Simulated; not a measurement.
## Which functional gives which lattice for YbPd?

Starting cell:

```
Yb Pd
1.0
     3.44700    0.00000    0.00000
     0.00000    3.44700    0.00000
     0.00000    0.00000    3.44700
Yb Pd
1 1
Direct
  0.00000 0.00000 0.00000
  0.50000 0.50000 0.50000
```

Plane waves and PAW, scalar-relativistic (no spin–orbit coupling), 8×8×8 k-mesh. No spin polarisation. In the setting of the table the starting cell (space group Pm-3m) has 3.447 × 3.447 × 3.447 Å. Each functional was followed to zero pressure by scaling the cell, shape and atoms held, then fitted over four more volumes within ±4 % of it.

What cell, stiffness and gap does each give?


```
       functional  V0 (Å³/atom)                     cell  B0 (GPa)  B′ from the pressures               gap on the mesh  cutoff (eV)
      r2SCAN + D4         20.59  3.454 × 3.454 × 3.454 Å        79                    4.4  zero (metallic on this mesh)          500
rPW86-PBE + rVV10         21.57  3.508 × 3.508 × 3.508 Å        73                    4.6  zero (metallic on this mesh)          420
 PBE + D3(BJ)-ATM         20.62  3.456 × 3.456 × 3.456 Å        76                    4.5  zero (metallic on this mesh)          420
        RPBE + D4         21.22  3.489 × 3.489 × 3.489 Å        69                    4.6  zero (metallic on this mesh)          420
           PBEsol         20.16  3.430 × 3.430 × 3.430 Å        81                    4.7  zero (metallic on this mesh)          420
```

The volumes span 7.0 %, from PBEsol to rPW86-PBE + rVV10. The stiffness doesn't follow the volume steadily: stiffest PBEsol (81 GPa at 20.16 Å³/atom), softest RPBE + D4 (69 GPa at 21.22 Å³/atom), yet rPW86-PBE + rVV10 is stiffer than RPBE + D4 in a larger cell (73 against 69 GPa).

Caveats: the cell was built on a prototype listed for this compound, which may not be its ambient form; without a Hubbard U or exact exchange f levels lie too near the Fermi level, so a zero gap can be false.

Points behind the fit for PBEsol:

| V (Å³/atom) | E − Emin (meV/atom) | P (GPa) |
| --- | --- | --- |
| 19.366 | 8.48 | 3.61 |
| 19.769 | 1.94 | 1.70 |
| 20.173 | 0.00 | 0.00 |
| 20.576 | 2.11 | -1.52 |
| 20.980 | 7.79 | -2.87 |

Cost: 30 of the runs behind this (inputs of 2 atoms) took 0.66 to 2.5 s of wall time each (median 0.78 s), on 4 threads of Arm Neoverse V2. Launch command: `dft run input.yaml --threads 4 --pin off --max-ram 6144MiB --backend cpu --events-out ev --progress --plain --runs-dir out`. The hosts were shared with other jobs. The program was a development build.
